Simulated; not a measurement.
An input:

```yaml
crystal:
  lattice:
    - [2.6775346364, 0.0, 0.0]
    - [-1.3387673182, 2.3188130146, 0.0]
    - [0.0, 0.0, 4.2181251212]
  atoms:
    - { symbol: Ru, position: [0.3333333333, 0.6666666667, 0.25] }
    - { symbol: Ru, position: [0.6666666667, 0.3333333333, 0.75] }
hamiltonian:
  xc: lda
  pseudopotentials:
    kind: paw
    paw:
      Ru: "pseudopotentials/Ru.paw"
basis:
  ecutwfc: 420
  fft_grid_basis: typed
kpoints:
  mp_grid: { grid: [13, 13, 8], shift: [0, 0, 0] }
magnetization:
  spin_polarized: false
scf:
  occupations: { method: gaussian, width: 0.1 }
  lower_state_search: "off"
output:
  stress: true
```

Terminal output

```
Warning: the record states the generating functional pbe (its physics header spells it `PBE`), which answers neither for hamiltonian.xc's functional nor for the lda family's — results may be inconsistent (PPs are generated against a specific XC)
Engine: dft, aarch64-unknown-linux-gnu
Pseudopotentials: kind: paw
Pseudopotential: Ru, paw, valence charge 16, recommended cutoff 420 eV (normal) 
Functional definition: SPW92
  exchange = slater_x
  correlation = pw_c
Crystal: 2 atoms, lattice volume = 26.189 Å³
Basis set: ecut = 420 eV, 537 PW (Γ)
Bands: 20, of which v1, the nominal top of the filled ones, is band 16 counted from 1 (15 counted from 0)
Symmetry: 24 space group operations
Space group: P63/mmc (ITA 194), of the structure as read, at distance tolerance 3.0e-5 Å
k-points: 105 of 1352
Non-local potential: Ru, projectors of the file, l = 0: 3, l = 1: 2, l = 2: 2, l = 3: 1
PAW form: soft (Blöchl's): semilocal exchange-correlation on the pseudo side does not see the compensation charge
PAW frozen core: Ru, regenerated for the run's functional, and the local potential with it (the file was generated under x = pbe(κ = 0.804, μ = 0.2195149727645171), c = pbe(β = 0.06672455060314922))
PAW one-centre angular grid: Ru, 590 points (default); XC on 64 Gauss nodes
Initial density: superposition of atomic densities (neutral atoms: chi_scale 0, normalization atom), corrected by the library's trained network
Initial wavefunctions: pseudopotential atomic-orbital guess
Functional: x = slater, c = lda
SCF iter   1: F=—  HF=-11516.594317 eV  |F-HF|=—  |Δ(HF+E_count)|=         —  Δρ=1.02e-2  dr2=1.24e-2  ethr=1.77e-3  ⟨swp⟩=5.0  Hψ=8157  notcnv=0
SCF iter   2: F=—  HF=-11516.593006 eV  |F-HF|=—  |Δ(HF+E_count)|=   1.31e-3  Δρ=5.45e-3  dr2=3.21e-3  ethr=3.87e-5  ⟨swp⟩=2.9  Hψ=3979  notcnv=0
SCF iter   3: F=—  HF=-11516.592572 eV  |F-HF|=—  |Δ(HF+E_count)|=   4.34e-4  Δρ=3.26e-4  dr2=1.04e-5  ethr=1.00e-5  ⟨swp⟩=2.0  Hψ=2888  notcnv=0
SCF iter   4: F=—  HF=-11516.592582 eV  |F-HF|=—  |Δ(HF+E_count)|=   9.64e-6  Δρ=8.26e-5  dr2=1.03e-6  ethr=3.24e-8  ⟨swp⟩=2.0  Hψ=3774  notcnv=0
iter 5 did not close the SCF: its close was put off for the readings that it lacked (scf_convergence_deferred on its scf_iter line)
SCF iter   5: F=-11516.592582 eV  HF=-11516.592582 eV  |F-HF|=2.57e-8  |Δ(HF+E_count)|=   1.89e-7  Δρ=1.85e-5  dr2=3.77e-8  ethr=3.21e-9  ⟨swp⟩=2.0  Hψ=3598  notcnv=0
SCF iter   6: F=-11516.592582 eV  HF=-11516.592582 eV  |F-HF|=4.77e-10  |Δ(HF+E_count)|=   1.66e-8  Δρ=4.11e-6  dr2=1.50e-9  ethr=1.18e-10  ⟨swp⟩=2.4  Hψ=7938  notcnv=0
SCF 1 converged in 6 iterations: F = -11516.592582 eV  dr2 = 1.50e-9
SCF converged after 6 iterations
Free energy (F): -11516.592582 eV
Harris-Foulkes:  -11516.592582 eV  (|F-HF|=4.77e-10)
Internal energy: -11516.585605 eV  (E = F + TS)
E sigma→0 (E₀):  -11516.589094 eV
Entropy (-TS):   -0.006976 eV (-3.488 meV/atom)
Fermi energy:    24.327046 eV
--- Per-component energies (eV) ---
  E_band       = -84.220976
  E_kinetic    = 1031.501979
  E_local      = -2450.053553  (includes V_loc(G=0)·N_el)
  E_nonlocal   = 696.703739
  E_hartree    = 783.249329
  E_xc         = -380.334539
  E_vxc        = -479.459074  (∫ρ·V_xc dr)
  E_paw        = -6682.645479  (= ΣΔE_a)
  E_vpaw       = -449.413714  (= ΣTr[D̂ρ^β])
  E_aug_tail   = -0.000500  (compensation charges beyond the density's cutoff)
  E_ewald      = -4516.149951
  E_core_change = 1.143370  (= ΣΔE_core)
  E_smearing   = -0.006976  (= −TS)
  E_closure    = 0.000000  (closes the sum)
  Σ components = -11516.592582   (vs F -11516.592582, Δ=0.00e0)
--- Stress (GPa, compression-positive) ---
       -0.027806       0.000000       0.000000
        0.000000      -0.027806       0.000000
        0.000000       0.000000      -0.580620
  P = ⅓ Tr σ = -0.2121 GPa (-2.121 kbar)
```

Command:

```sh
dft run input.yaml --threads 2 --pin off --max-ram 5120MiB --backend cpu --events-out ev --progress --plain --runs-dir out
```

On 2 threads of Arm Neoverse V2 (shared host) this took about 1.1 s of wall time and 1.9 s of CPU time, with 0.31 GiB at the peak.
